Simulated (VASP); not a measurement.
Wanted: the native input for a VASP 6.6.1 run.

* Task: single point
* Functional: r2SCAN
* Potentials or basis: VASP PAW PBE potentials, release 64 (Zn, P, Si)
* Cutoff: 520 eV
* k mesh: 8 × 8 × 6
* Occupations: gaussian, width 0.01 eV
* Spin: no spin polarisation
* Dipole correction: no
* Further INCAR settings: ALGO = Normal; EDIFF = 1e-06; NBANDS = 21

Crystal: ZnSiP2.

```
CELL_PARAMETERS angstrom
3.64740 0.00000 0.00000
0.00000 3.64740 0.00000
0.00000 0.00000 5.44798
ATOMIC_POSITIONS crystal
Zn 0.00000 0.00000 0.00000
P 0.00000 0.50000 0.25778
P 0.50000 0.00000 0.74222
Si 0.50000 0.50000 0.50000
```

The cell was built by a generator and needn't be a form met in nature.

The cell isn't the ideal one: biaxial_xy strain -2.0%.

One way to write it, as run:

POSCAR

```
ZnSiP2
1.0
    3.6474010805      0.0000000000      0.0000000000
    0.0000000000      3.6474010805      0.0000000000
    0.0000000000      0.0000000000      5.4479816534
Zn P Si
1 2 1
Direct
    0.0000000000      0.0000000000      0.0000000000
    0.0000000000      0.5000000000      0.2577844243
    0.5000000000      0.0000000000      0.7422155757
    0.5000000000      0.5000000000      0.5000000000
```

INCAR.step1

```
SYSTEM = ZnSiP2
PREC     = Accurate       ! precision mode
ENCUT    = 520            ! plane-wave cutoff, eV
ISMEAR   = 0              ! smearing method
SIGMA    = 0.01           ! smearing width, eV
LREAL    = .FALSE.        ! projectors in reciprocal space
LASPH    = .TRUE.         ! aspherical terms in the spheres
NELM     = 100            ! most SCF steps
NBANDS   = 21             ! bands
GGA      = PE             ! functional
ALGO     = Normal         ! electronic algorithm
EDIFF    = 1E-4           ! SCF threshold, eV
LWAVE    = .TRUE.         ! write WAVECAR
LCHARG   = .FALSE.        ! write CHGCAR
```

INCAR.step2

```
SYSTEM = ZnSiP2
PREC     = Accurate       ! precision mode
ENCUT    = 520            ! plane-wave cutoff, eV
EDIFF    = 1E-6           ! SCF threshold, eV
ISMEAR   = 0              ! smearing method
SIGMA    = 0.01           ! smearing width, eV
LREAL    = .FALSE.        ! projectors in reciprocal space
LASPH    = .TRUE.         ! aspherical terms in the spheres
NELM     = 100            ! most SCF steps
ALGO     = Normal         ! electronic algorithm
ISIF     = 2              ! what is computed and relaxed
LWAVE    = .FALSE.        ! write WAVECAR
LCHARG   = .TRUE.         ! write CHGCAR
METAGGA  = R2SCAN         ! meta-GGA
LMIXTAU  = .TRUE.       
LELF     = .TRUE.         ! ELF
LVHAR    = .TRUE.       
NBANDS   = 21             ! bands
ISTART   = 1
```

KPOINTS

```
Automatic mesh
0
G
  8 8 6
  0 0 0
```

Potentials or basis: VASP PAW PBE potentials, release 64 (Zn, P, Si).

Command:

```bash
$ cat potpaw_PBE.64/Zn/POTCAR potpaw_PBE.64/P/POTCAR potpaw_PBE.64/Si/POTCAR > POTCAR
$ cp INCAR.step1 INCAR
$ mpirun -np 1 vasp_std > vasp.out
$ cp INCAR.step2 INCAR
$ mpirun -np 1 vasp_std > vasp.out
```

It gave:

| Item | Value |
| --- | --- |
| Pressure | 3.9 GPa |
| Largest force | 0.037 eV/Å |
| Band gap on the k mesh | 1.01 eV, indirect (least direct gap 1.03 eV) |

Caveat: the PAW data sets were made with another functional, which shifts forces and pressure a little.

It took 3.3 min on 1 thread of Intel(R) Xeon(R) Platinum 8488C (Sapphire Rapids) (shared host), peak memory 0.24 GiB.
